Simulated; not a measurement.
Trial structure of BeGaH3, not yet relaxed:

```yaml
crystal:
  lattice:
    - [3.41369, 0.00000, 0.00000]
    - [0.00000, 3.41369, 0.00000]
    - [0.00000, 0.00000, 3.41369]
  atoms:
    - { symbol: Be, position: [0.00000, 0.00000, 0.00000] }
    - { symbol: Ga, position: [0.50000, 0.50000, 0.50000] }
    - { symbol: H, position: [0.00000, 0.00000, 0.50000] }
    - { symbol: H, position: [0.50000, 0.00000, 0.00000] }
    - { symbol: H, position: [0.00000, 0.50000, 0.00000] }
```

All numbers below come from DFT PBE, scalar-relativistic, plane waves, PAW. Settings: cutoff 420 eV, Γ-centred mesh 6×6×6 on the computed 5-atom cell, Gaussian smearing of 0.10 eV; no spin polarisation.

Energies over the elements count from the elements' standard structures at the same level (H₂ as a molecule), with no fitted energy shifts.

Problem. Estimate its pressure, forces and energy as it stands.

Solution. The pressure is 2.1 GPa (it wants to expand), the largest force is 0.00 eV/Å (symmetry fixes the atoms), and the energy is +0.41 eV/atom against the elements. The shortest distance is 1.71 Å.

Problem. How much does it gain on relaxing, and where does it end?

Solution. Relaxing gains under 0.1 eV/atom (the start's value is from the coarse mesh, so the gain is rough) in 4 ionic steps and ends at +0.40 eV/atom on the finer mesh. The symmetry stays Pm-3m (No. 221). The end has the cubic perovskite type. The volume per atom grows by 4.0 %, from 8.0 to 8.3 Å³. The shortest distance goes from 1.71 Å (Be–H) to 1.73 Å (Be–H). Conventional cell: a = 3.459 Å. Around Be lie 6 H at 1.73 Å; Ga is surrounded by 12 H at 2.45 Å; H is surrounded by 2 Be at 1.73 Å, 4 Ga at 2.45 Å and 8 H at 2.45 Å.

The last run used a 12×12×12 mesh for its 5-atom cell and Gaussian smearing of 0.10 eV. With hydrogen, zero-point motion can shift formation energies by some tens of meV/atom. The relaxation can't lower the symmetry of the start. A structure relaxed within its symmetry needn't be a true minimum.

Wall times with 5 atoms in the input, where recorded: PBE single point, 0.78 s; PBE cell relaxation, 9.4 s. They ran on one thread of Arm Neoverse V2. Launch command: `dft run input.yaml --threads 1 --pin off --max-ram 2048MiB --backend cpu --events-out ev --progress --plain --runs-dir out`. The times give a sense of scale, and aren't a controlled comparison. The hosts were shared with other jobs. The program was a development build.
